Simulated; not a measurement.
Dy4Au: competing structures

All numbers below come from DFT PBE, scalar-relativistic, plane waves, PAW, and for the lanthanide a 4f-in-core norm-conserving potential. Settings: cutoff 630 eV, Γ-centred meshes spaced at most about 0.3 Å⁻¹, and about 0.25 Å⁻¹ or finer for metals (2π included), Gaussian smearing. No spin polarisation.

Energies over the elements count from the elements' standard structures at the same level, with no fitted energy shifts.

These are static total energies at zero pressure. The comparison covers the computed candidates alone. These runs have no spin–orbit coupling, which can matter for Au.

Invented guesses were relaxed alike, and ends that match in structure were merged. ΔE counts from the first row. Coordination counts all near atoms (those within 1.25 times the shortest distance at each site; a plus sign parts nearer from farther groups; a slash parts the counts of unlike sites). The ends were matched against large subsets of the Crystallography Open Database and the Materials Project, so a missing match doesn't prove that a structure is unreported.

```tsv
#	reached from	type and space group	atoms	Å³/atom	coordination	ΔE (meV/atom)	gap on mesh (eV)	in databases
1	random cell	Im-3m (No. 229)	5	32.4	Dy 2+6, Au 8	0	0.00	no match
2	SnI4 type (P-43m)	P-43m (No. 215)	5	34.6	Dy 1, Au 4	56	0.00	no match
3	random cell	P6/mmm (No. 191)	5	36.7	Dy 2/6, Au 2+6	154	0.00	no match
4	SO4 type (F-43m)	F-43m (No. 216)	5	70.3	Dy 1+3, Au 4	1090	0.00	no match
```

The lowest: Space group Im-3m (No. 229), cubic, a = 6.865 Å. Around Dy lie 2 Au at 2.97 Å and 6 Dy at 3.43 Å; around Au lie 8 Dy at 2.97 Å. Its energy over the elements is +0.10 eV/atom. The separate elements lie lower, so it is unstable against them. An observed structure of this formula, if there is one, may be missing.

```
CELL_PARAMETERS angstrom
-3.43251 3.43251 3.43251
3.43251 -3.43251 3.43251
3.43251 3.43251 -3.43251
ATOMIC_POSITIONS crystal
Dy 0.50000 0.50000 0.50000
Dy 0.00000 0.00000 0.50000
Dy 0.00000 0.50000 0.00000
Dy 0.50000 0.00000 0.00000
Au 0.00000 0.00000 0.00000
```

The second: Space group P-43m (No. 215), cubic, a = 5.571 Å. Dy is surrounded by 1 Au at 2.72 Å, 3 Dy at 3.44 Å and 6 Dy at 3.97 Å; Au is surrounded by 4 Dy at 2.72 Å. Counting all near atoms, the first has Dy 2+6, Au 8 and the second has Dy 1, Au 4. Cells relaxed within their symmetry can be saddle points.

```cif
data_structure
_symmetry_space_group_name_H-M 'P-43m'
_symmetry_Int_Tables_number 215
_cell_length_a 5.5710
_cell_length_b 5.5710
_cell_length_c 5.5710
_cell_angle_alpha 90.000
_cell_angle_beta 90.000
_cell_angle_gamma 90.000
_cell_volume 172.90
loop_
_atom_site_label
_atom_site_type_symbol
_atom_site_symmetry_multiplicity
_atom_site_Wyckoff_symbol
_atom_site_fract_x
_atom_site_fract_y
_atom_site_fract_z
_atom_site_occupancy
Dy1 Dy 4 e 0.28174 0.28174 0.28174 1
Au1 Au 1 a 0.00000 0.00000 0.00000 1
```

Some types were kept out of the candidates beforehand, so the set may lack a known form.

The lanthanide is trivalent by construction, without f bands, f moments or other valences. The reference runs of the other elements, and any phases without the lanthanide, used 420 eV, which shifts energies against them by under 10 meV/atom. The lanthanide's reference is the lowest of its hcp, dhcp and fcc cells.
